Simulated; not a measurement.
This input for GdBr3 in the BiF3-type structure was spoiled on purpose:

```yaml
crystal:
  lattice:
    - [0.0, 3.7286349176, 3.7286349176]
    - [3.7286349176, 0.0, 3.7286349176]
    - [3.7286349176, 3.7286349176, 0.0]
  atoms:
    - { symbol: Gd, position: [0.0, 0.0, 0.0], spin: 7.0 }
    - { symbol: Br, position: [0.5, 0.5, 0.5] }
    - { symbol: Br, position: [0.25, 0.25, 0.25] }
    - { symbol: Br, position: [0.75, 0.75, 0.75] }
basis:
  ecutwfc: 420
  ecutrho_ratio: 4
kpoints:
  mp_grid: { grid: [1, 1, 1] }
hamiltonian:
  xc: pbe
scf:
  occupations: { method: gaussian, width: 0.05 }
  max_iter: 75
output:
  forces: true
  stress: true
magnetization:
  spin_polarized: true
```

Launched as:
```sh
dft run input.yaml --threads 2 --pin off --max-ram 2662MiB --backend cpu --events-out ev --progress --plain --runs-dir out
```

**Question.** What is wrong with it?

**Answer.** One k-point for a small cell. Against the sound input: kpoints.mp_grid.grid: [10, 10, 10] → [1, 1, 1] (the cap on iterations is only a precaution).

What the program printed:

SCF trace (energy estimate counted from the last row):
| iteration | ΔE (eV) | density residual (eV) | M (μB) |
| --- | --- | --- | --- |
| 1 | -1.420 | 8.67e0 | 6.993 |
| 2 | 0.265 | 1.73e-1 | 7.000 |
| 3 | 0.221 | 6.41e-2 | 7.000 |
| 4 | 0.086 | 2.81e-2 | 7.000 |
| 5 | 0.030 | 1.42e-3 | 7.000 |
| 6 | 0.023 | 2.87e-2 | 7.000 |
| 7 | -0.014 | 4.30e-2 | 7.000 |
| 8 | 0.007 | 1.04e-3 | 7.000 |
| 9 | 2.4e-03 | 1.76e-4 | 7.000 |
| 10 | -8.0e-06 | 1.13e-5 | 7.000 |
| 11 | 3.0e-06 | 1.50e-6 | 7.000 |
| 12 | 0.000 | 4.20e-7 | 7.000 |
| 13 | 0.000 | 2.92e-9 | 7.000 |
| 14 | 0.000 | 5.30e-11 | 7.000 |

```
SCF 1 converged in 14 iterations: F = -17688.349648 eV  dr2 = 5.30e-11
SCF converged after 14 iterations
Magnetization: 7.0000 μB (23.0000 up, 16.0000 down)
Absolute magnetization: 7.0384 μB (∫|ρ↑−ρ↓|, with the PAW one-centre terms)
Per-site moments (μB) at R_I (Å): [(6.86577, 1.33200), (-0.01681, 1.33200), (0.05160, 1.33200), (0.05160, 1.33200)]
Free energy (F): -17688.349648 eV
E sigma→0 (E₀):  -17688.349648 eV
Fermi energy:    7.366969 eV
--- Forces (eV/Å), atoms counted from 1 ---
  atom   1  Gd     0.00000000     0.00000000     0.00000000
  atom   2  Br     0.00000000     0.00000000     0.00000000
  atom   3  Br     0.00000000     0.00000000     0.00000000
  atom   4  Br     0.00000000     0.00000000     0.00000000
--- Stress (GPa, compression-positive) ---
       -7.642704       0.000000       0.000000
        0.000000      -7.642704       0.000000
        0.000000       0.000000      -7.642704
  P = ⅓ Tr σ = -7.6427 GPa (-76.427 kbar)
```

The run converged all the same; its pressure of -8 GPa shows the fault against the sound run's. Its energy lies -314 meV/atom from the sound one. Cost: 1.2 s on 2 threads of Arm Neoverse V1 (shared host), peak memory 0.34 GiB. The run before the change (PBE, 420 eV, 10×10×10 mesh) gave:

| run | P (GPa) | gap on the mesh (eV) | cell moment (μB) | largest force component (eV/Å) |
| --- | --- | --- | --- | --- |
| sound | -0.1 | 0.41 | 7.00 | 0.000 |
| spoiled | -7.6 | 0.51 | 7.00 | 0.000 |

The two runs also differ in their start: the sound one had the moments 7.54, 0.00, 0.00, 0.00 μB typed, and went on from the state of an earlier run.

This is a trial structure; measured cells of the compound in the Crystallography Open Database are in space group C2/m.

Of that run: Semilocal functionals without a U place occupied f levels too high and empty ones too low, so gaps that touch them come out too small. The run wasn't fully tested for a lower electronic state. The moments were started parallel, and the real magnetic order may be another.
